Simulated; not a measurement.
## Zn3CdTe4 (ordering on rocksalt): the band gap by level of theory

All numbers come from an electronic-structure code. No magnetic order. The prototype was imposed, so other structures may be more stable.

Zn3CdTe4, ordered on the rocksalt lattice (I4/mmm) with 8 atoms a cell, relaxed with r2SCAN. Space group I4/mmm (No. 139), tetragonal; conventional cell a = 5.842 Å, c = 11.621 Å, 24.78 Å³ an atom. Around Cd lie 6 Te at 2.92–3.04 Å; around Te lie 5 Zn at 2.77–2.92 Å and 1 Cd at 3.04 Å; around Zn lie 6 Te at 2.91–2.92 Å; around Te lie 4 Zn at 2.91–2.92 Å and 2 Cd at 2.92 Å; around Zn lie 6 Te at 2.77–2.92 Å.

```
Cd Te Zn
1.0
    -2.92077    2.92077    5.81038
     2.92077   -2.92077    5.81038
     2.92077    2.92077   -5.81038
Cd Te Zn
1 4 3
Direct
  0.00000 0.00000 0.00000
  0.73871 0.73871 0.00000
  0.00000 0.50000 0.50000
  0.26129 0.26129 0.00000
  0.50000 0.00000 0.50000
  0.25000 0.75000 0.50000
  0.50000 0.50000 0.00000
  0.75000 0.25000 0.50000
```

Relaxed lattice by functional, symmetry kept:

| functional | k mesh | a (Å) | c (Å) | volume (Å³/atom) |
| --- | --- | --- | --- | --- |
| PBE | 6×6×6 | 5.882 | 11.702 | 25.31 |
| r2SCAN | 6×6×6 | 5.842 | 11.621 | 24.78 |

Gaps on the r2SCAN cell, each the least over its mesh and the special points:
```tsv
level	k mesh	gap (eV)	kind	edges	least direct gap (eV)
PBE	6×6×6	none (overlap 1.54)	–	–	–
PBE+SOC	6×6×6	none (overlap 1.52)	–	–	–
r2SCAN	6×6×6	none (overlap 1.57)	–	–	–
```
All runs use a smearing of 0.02 eV.
Wave cutoffs: 420 eV, 500 eV (r2SCAN).
Points off the special ones are mesh points or PBE's searched band edges, reused at the other levels.

With r2SCAN the bands overlap by 1.57 eV (counted from 1, band 60 peaks at Γ–X (0.67 of the way from Γ) and band 61 bottoms out at M): no gap. With PBE+SOC the bands overlap by 1.52 eV (counted from 1, band 120 peaks at X and band 121 bottoms out at M): no gap.

No level opens a gap, but no hybrid is among them, and semilocal functionals can close a real gap.

Only the levels marked +SOC include spin-orbit coupling.

Overlapping bands make a metal at that level, for which these meshes are coarse; small forces, stresses and energy differences are uncertain.

Timing: 5 timed runs behind this (inputs of 8 atoms) took 20 to 79 s of wall time each (median 25 s), on 2 threads of AMD EPYC 7R13 (Zen 3), plus one NVIDIA H100 GPU for one of the runs. Among them: PBE band structure, 20 s on 2 threads; r2SCAN single point, 25 s on 2 threads; PBE relaxation, 42 s on 2 threads; r2SCAN relaxation, 79 s on 2 threads. Launch command of the longest: `dft run input.yaml --threads 2 --pin off --max-ram 29491MiB --backend cpu --events-out ev --progress --plain --runs-dir out`. This isn't a like-for-like benchmark. The hosts were shared with other jobs. The program was a development build.
